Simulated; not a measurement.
## Two states of EuSbAu

```
Sb Au Eu
1.0
     2.31562    3.88783    0.05449
    -2.26760    3.86011    0.02843
     0.04736    0.08702    8.40232
Sb Au Eu
2 2 2
Direct
  0.38841 0.32239 0.25055
  0.65880 0.60743 0.73508
  0.32260 0.31312 0.78793
  0.64532 0.70896 0.25582
  0.97290 0.04777 0.98829
  0.01437 0.98862 0.46649
```

The numbers come from plane-wave PAW DFT: PBE, 420 eV, 5×5×2 (shifted by 0, 0, 0.5 steps) k points, fermi-dirac occupations (width 0.0136 eV). Nothing was relaxed.

State A: Eu5 up, Eu6 down (collinear spin). State B: Eu5 up, Eu6 up (collinear spin).

Problem. Which state is lower, and how do they differ?

Solution. State B is lower by 7.0 meV an atom at zero smearing. So small a gap isn't resolved on this mesh where a state is a metal.

```
state  free energy (meV/atom)  largest moment in a small sphere (μB)  net moment (μB/cell)  gap on mesh (eV)  pressure (GPa)  largest force (eV/Å)
    A                     7.0                                   6.75                  0.01             metal            12.2                  3.23
    B                     0.0                                   6.77                 14.08             metal            12.1                  3.22
```

Origin: a strained cell with displaced atoms, so it need not be a known compound. Caveats: the k mesh is coarse if the cell is a metal; atoms or cell far from equilibrium; f shells without a U or exact exchange are poorly placed.

Timing: of two timed runs behind this (inputs of 6 atoms), the shorter needed 2 min of wall time and the longer 3.2 min, on one thread (processor not recorded). The program was a development build.
